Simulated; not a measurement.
An input:

```yaml
crystal:
  lattice:
    - [0.0, 2.7745990206, 2.7745990206]
    - [2.7745990206, 0.0, 2.7745990206]
    - [2.7745990206, 2.7745990206, 0.0]
  atoms:
    - { symbol: Ir, position: [0.125, 0.125, 0.125] }
    - { symbol: Ir, position: [0.875, 0.875, 0.875] }
hamiltonian:
  xc: lda
  pseudopotentials:
    kind: paw
    paw:
      Ir: "pseudopotentials/Ir.paw"
basis:
  ecutwfc: 420
  fft_grid_basis: typed
kpoints:
  mp_grid: { grid: [11, 11, 11], shift: [0, 0, 0] }
magnetization:
  spin_polarized: false
scf:
  occupations: { method: fermi_dirac, width: 0.1 }
  lower_state_search: "off"
output:
  stress: true
  write_density: true
  write_potential: true
  elf: true
  volumetric_format: npy
```

Terminal output

```
Warning: the record states the generating functional pbe (its physics header spells it `PBE`), which answers neither for hamiltonian.xc's functional nor for the lda family's — results may be inconsistent (PPs are generated against a specific XC)
Engine: dft, x86_64-unknown-linux-gnu
Pseudopotentials: kind: paw
Pseudopotential: Ir, paw, valence charge 17, recommended cutoff 420 eV (normal) 
Functional definition: SPW92
  exchange = slater_x
  correlation = pw_c
Crystal: 2 atoms, lattice volume = 42.720 Å³
Basis set: ecut = 420 eV, 869 PW (Γ)
Bands: 21, of which v1, the nominal top of the filled ones, is band 17 counted from 1 (16 counted from 0)
Symmetry: 48 space group operations
Space group: Fd-3m (ITA 227), of the structure as read, at distance tolerance 3.5e-5 Å
k-points: 56 of 1331
Non-local potential: Ir, projectors of the file, l = 0: 3, l = 1: 2, l = 2: 2, l = 3: 1
PAW form: soft (Blöchl's): semilocal exchange-correlation on the pseudo side does not see the compensation charge
PAW frozen core: Ir, regenerated for the run's functional, and the local potential with it (the file was generated under x = pbe(κ = 0.804, μ = 0.2195149727645171), c = pbe(β = 0.06672455060314922))
PAW one-centre angular grid: Ir, 590 points (default); XC on 64 Gauss nodes
Initial density: superposition of atomic densities (neutral atoms: chi_scale 0, normalization atom), corrected by the library's trained network
Initial wavefunctions: pseudopotential atomic-orbital guess
Functional: x = slater, c = lda
SCF iter   1: F=—  HF=-23324.328821 eV  |F-HF|=—  |Δ(HF+E_count)|=         —  Δρ=9.81e-3  dr2=1.18e-2  ethr=1.77e-3  ⟨swp⟩=5.2  Hψ=4887  notcnv=0
SCF iter   2: F=—  HF=-23324.329172 eV  |F-HF|=—  |Δ(HF+E_count)|=   3.52e-4  Δρ=2.41e-3  dr2=1.51e-3  ethr=3.47e-5  ⟨swp⟩=3.0  Hψ=2806  notcnv=0
SCF iter   3: F=—  HF=-23324.328588 eV  |F-HF|=—  |Δ(HF+E_count)|=   5.85e-4  Δρ=6.52e-4  dr2=6.05e-5  ethr=4.45e-6  ⟨swp⟩=3.0  Hψ=2208  notcnv=0
SCF iter   4: F=—  HF=-23324.328617 eV  |F-HF|=—  |Δ(HF+E_count)|=   2.89e-5  Δρ=1.37e-4  dr2=6.34e-6  ethr=1.78e-7  ⟨swp⟩=2.6  Hψ=1677  notcnv=0
SCF iter   5: F=—  HF=-23324.328619 eV  |F-HF|=—  |Δ(HF+E_count)|=   2.49e-6  Δρ=2.34e-5  dr2=1.73e-7  ethr=1.86e-8  ⟨swp⟩=2.0  Hψ=1624  notcnv=0
SCF iter   6: F=-23324.328619 eV  HF=-23324.328619 eV  |F-HF|=2.06e-9  |Δ(HF+E_count)|=   2.70e-8  Δρ=3.52e-6  dr2=3.74e-9  ethr=2.94e-10  ⟨swp⟩=7.8  Hψ=6993  notcnv=0
SCF 1 converged in 6 iterations: F = -23324.328619 eV  dr2 = 3.74e-9
SCF converged after 6 iterations
Free energy (F): -23324.328619 eV
Harris-Foulkes:  -23324.328619 eV  (|F-HF|=2.06e-9)
Internal energy: -23324.260385 eV  (E = F + TS)
E sigma→0 (E₀):  -23324.294502 eV
Entropy (-TS):   -0.068234 eV (-34.117 meV/atom)
Fermi energy:    15.139044 eV
--- Per-component energies (eV) ---
  E_band       = -522.842729
  E_kinetic    = 1238.845818
  E_local      = -3650.360213  (includes V_loc(G=0)·N_el)
  E_nonlocal   = 162.943651
  E_hartree    = 1398.380572
  E_xc         = -528.017729
  E_vxc        = -593.463579  (∫ρ·V_xc dr)
  E_paw        = -17907.166497  (= ΣΔE_a)
  E_vpaw       = -477.569049  (= ΣTr[D̂ρ^β])
  E_aug_tail   = 0.000089  (compensation charges beyond the density's cutoff)
  E_ewald      = -4039.709281
  E_core_change = 0.823204  (= ΣΔE_core)
  E_smearing   = -0.068234  (= −TS)
  E_closure    = 0.000000  (closes the sum)
  Σ components = -23324.328619   (vs F -23324.328619, Δ=0.00e0)
--- Stress (GPa, compression-positive) ---
       -7.844675      -0.000000      -0.000000
       -0.000000      -7.844675      -0.000000
       -0.000000       0.000000      -7.844675
  P = ⅓ Tr σ = -7.8447 GPa (-78.447 kbar)
--- Band table (eV; the first three rows and the last of 56) ---
  k-point 0: bands = ["-77.9053", "-77.6934", "-34.9459", "-34.9459", "-34.9459", "-34.2516", "-34.2516", "-34.2516", "7.0685", "10.0598", "10.0598", "10.4552", "10.4552", "10.4552", "13.3846", "13.3846", "13.3846", "15.9790", "15.9790", "25.8570", "25.9499"]
  k-point 1: bands = ["-77.9021", "-77.6966", "-34.9518", "-34.9518", "-34.9436", "-34.2545", "-34.2454", "-34.2454", "7.2125", "9.9552", "9.9552", "10.4373", "10.6124", "10.6124", "13.2637", "13.3654", "13.3654", "15.9692", "15.9692", "25.0584", "25.7870"]
  k-point 2: bands = ["-77.8930", "-77.7058", "-34.9674", "-34.9674", "-34.9375", "-34.2621", "-34.2292", "-34.2292", "7.6212", "9.8482", "9.8482", "10.3918", "10.8305", "10.8305", "12.9790", "13.3638", "13.3638", "15.9263", "15.9263", "22.7989", "25.3406"]
  k-point 55: bands = ["-77.8095", "-77.7898", "-35.0912", "-35.0758", "-34.6504", "-34.5559", "-34.1178", "-34.1033", "9.2892", "9.4081", "10.3436", "10.3795", "11.5877", "12.1611", "12.1769", "12.4350", "16.1293", "16.2132", "16.4119", "16.7380", "17.9019"]
```

Cost: the run behind this (2 atoms in its input) took 0.87 s of wall time on 2 threads (processor not recorded). The program was a development build.
